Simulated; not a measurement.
Level of theory: DFT PBE, scalar-relativistic, plane waves, PAW. All cells share a 420 eV cutoff and Γ-centred k meshes spaced at most about 0.3 Å⁻¹ (about 0.25 or finer for metals, 2π included). No spin polarisation.

Temperature and zero-point effects are left out.

Two relaxed structures of NaLu:

A. Space group Fm-3m (No. 225), cubic, a = 6.359 Å. Na has 6 Lu at 3.18 Å; Lu is surrounded by 6 Na at 3.18 Å.

B. Space group Pm-3m (No. 221), cubic, a = 3.942 Å. Na is surrounded by 8 Lu at 3.41 Å and 6 Na at 3.94 Å; around Lu lie 8 Na at 3.41 Å and 6 Lu at 3.94 Å.

Question: Which is lower in energy, and by how much?

Answer: B is lower, by 0.38 eV/atom. A has the rock salt type, space group Fm-3m (No. 225), 32.1 Å³/atom and no gap on its mesh; B has the caesium chloride type, space group Pm-3m (No. 221), 30.6 Å³/atom and no gap. Counting all near atoms (those within 1.25 times the shortest distance at each site; a plus sign parts nearer from farther groups), A has Na 6, Lu 6 and B has Na 8+6, Lu 8+6. The denser one is the lower, and pressure would at first widen the difference. Even the lower one lies +0.51 eV/atom against the reference forms of the elements (uncorrected), so neither is stable at this level. Both come from invented guesses.

Cells relaxed within their symmetry can be saddle points.
